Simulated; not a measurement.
CdClI as a Janus 2H monolayer was relaxed with 5 functionals in a PAW code, cell and atoms free, the symmetry of the start kept (meshes: PBE 12×12×1, r2SCAN 6×6×1, PBEsol 6×6×1, LDA 6×6×1, HSE06 6×6×1). The structure was generated, not taken from experiment, and needn't be the ground state; spin polarisation is off.

The HSE06 result:
```
Cd Cl I
1.0
     3.96756    0.00000    0.00000
    -1.98378    3.43601    0.00000
     0.00000    0.00000   30.52741
Cd Cl I
1 1 1
Cartesian
  0.0000 2.2907 9.1431
  1.9838 1.1453 10.6555
  1.9838 1.1453 7.2013
```
Two periodic directions, a and b.

In-plane lattice: a = 3.968 Å, b = 3.968 Å, γ = 120.0°; thickness between the outer nuclei 3.45 Å. Around Cd lie 3 Cl at 2.74 Å and 3 I at 3.00 Å; around Cl lie 3 Cd at 2.74 Å; around I lie 3 Cd at 3.00 Å.

Problem. What lattice does r2SCAN give?

Solution. a = 3.961 Å; the area differs by -0.4 % from HSE06's. Around Cd lie 3 Cl at 2.75 Å and 3 I at 3.01 Å; around Cl lie 3 Cd at 2.75 Å; around I lie 3 Cd at 3.01 Å.

Problem. How does the cell change with PBEsol?

Solution. a = 3.907 Å; the area differs by -3.0 % from HSE06's. Cd is surrounded by 3 Cl at 2.72 Å and 3 I at 2.97 Å; Cl is surrounded by 3 Cd at 2.72 Å; I is surrounded by 3 Cd at 2.97 Å.

Problem. Held at the r2SCAN cell, what mean stress do LDA and PBE find, and does its sign point to their own minimum?

Solution. Yes. LDA -2.02 N/m, and its relaxed area is -5.5 % from r2SCAN's; PBE +0.64 N/m, and its relaxed area is +2.0 % from r2SCAN's. Compression counts positive, so a positive stress asks for a larger cell.

Wall time of the runs with 3 atoms in the input: LDA single point, 9.2 s; PBE band structure, 10 s; LDA relaxation, 11 s; PBEsol relaxation, 14 s; r2SCAN relaxation, 28 s; PBE relaxation, 55 s; HSE06 relaxation, 6.9 min. They ran on 4 threads of Arm Neoverse V1. Launch command: `dft run input.yaml --threads 4 --pin off --max-ram 5529MiB --backend cpu --events-out ev --progress --plain --runs-dir out`. This isn't a like-for-like benchmark. The hosts were shared with other jobs. The program was a development build.
